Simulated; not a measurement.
Theory: DFT PBE, scalar-relativistic, plane waves, PAW. Settings: cutoff 420 eV, Γ-centred meshes spaced at most about 0.3 Å⁻¹, and about 0.25 Å⁻¹ or finer for metals (2π included), Gaussian smearing. No spin polarisation.

Temperature and zero-point effects are left out.

Two relaxed structures of Yb₂TiZnC₂:

1.

```xyz
6
Lattice="4.0660 0.0000 0.0000 0.0000 4.0660 0.0000 0.0000 0.0000 6.5882" Properties=species:S:1:pos:R:3 pbc="T T T"
Yb    2.0330    2.0330    1.5213
Yb    2.0330    2.0330    5.0669
Ti    0.0000    0.0000    0.0000
Zn    0.0000    0.0000    3.2941
C     0.0000    2.0330    0.0000
C     2.0330    0.0000    0.0000
```

2.

```xyz
6
Lattice="4.9353 0.0000 0.0000 0.0000 4.9353 0.0000 0.0000 0.0000 4.0955" Properties=species:S:1:pos:R:3 pbc="T T T"
Yb    0.0000    2.4677    2.0477
Yb    2.4677    0.0000    2.0477
Ti    0.0000    0.0000    0.0000
Zn    2.4677    2.4677    0.0000
C     0.0000    0.0000    2.0477
C     2.4677    2.4677    2.0477
```

Task: Which is lower in energy, and by how much?

Result: Cell 1 is lower, by 98 meV/atom. Cell 1 has space group P4/mmm (No. 123), 18.2 Å³/atom and no gap on its mesh; cell 2 has space group P4/mmm (No. 123), 16.6 Å³/atom and no gap. Counting C atoms around Ti, Yb and Zn (those within 1.25 times the shortest such distance or 1.15 times the sum of covalent radii; the shortest distance is added where it is long for a bond), cell 1 has Yb 4, Ti 4, Zn 8 from 3.9 Å and cell 2 has Yb 4, Ti 2, Zn 2. The lower one is the more open, so pressure narrows the difference. In cell 1, Yb has 4 C at 2.54 Å, 1 Yb at 3.04 Å, 4 Ti at 3.25 Å, 4 Zn at 3.38 Å, 1 Yb at 3.55 Å and 4 Yb at 4.07 Å; Ti is surrounded by 4 C at 2.03 Å, 8 Yb at 3.25 Å and 2 Zn at 3.29 Å; Zn is surrounded by 2 Ti at 3.29 Å and 8 Yb at 3.38 Å; C is surrounded by 2 Ti at 2.03 Å and 4 Yb at 2.54 Å. In cell 2, Yb is surrounded by 4 C at 2.47 Å, 4 Ti at 3.21 Å, 4 Zn at 3.21 Å, 4 Yb at 3.49 Å and 2 Yb at 4.10 Å; Ti is surrounded by 2 C at 2.05 Å and 8 Yb at 3.21 Å; around Zn lie 2 C at 2.05 Å and 8 Yb at 3.21 Å; C on its first site is surrounded by 2 Ti at 2.05 Å and 4 Yb at 2.47 Å; 1 more site not described. Both come from invented guesses. The lowest form computed isn't among them: it has space group P-3m1 (No. 164), 16.3 Å³/atom and lies 164 meV/atom below the best shown.

The 4f shell of Yb is treated without a Hubbard U. Cells relaxed within their symmetry can be saddle points. Some structure types and database cells were kept out of the candidates from the start, so a known form may be missing.
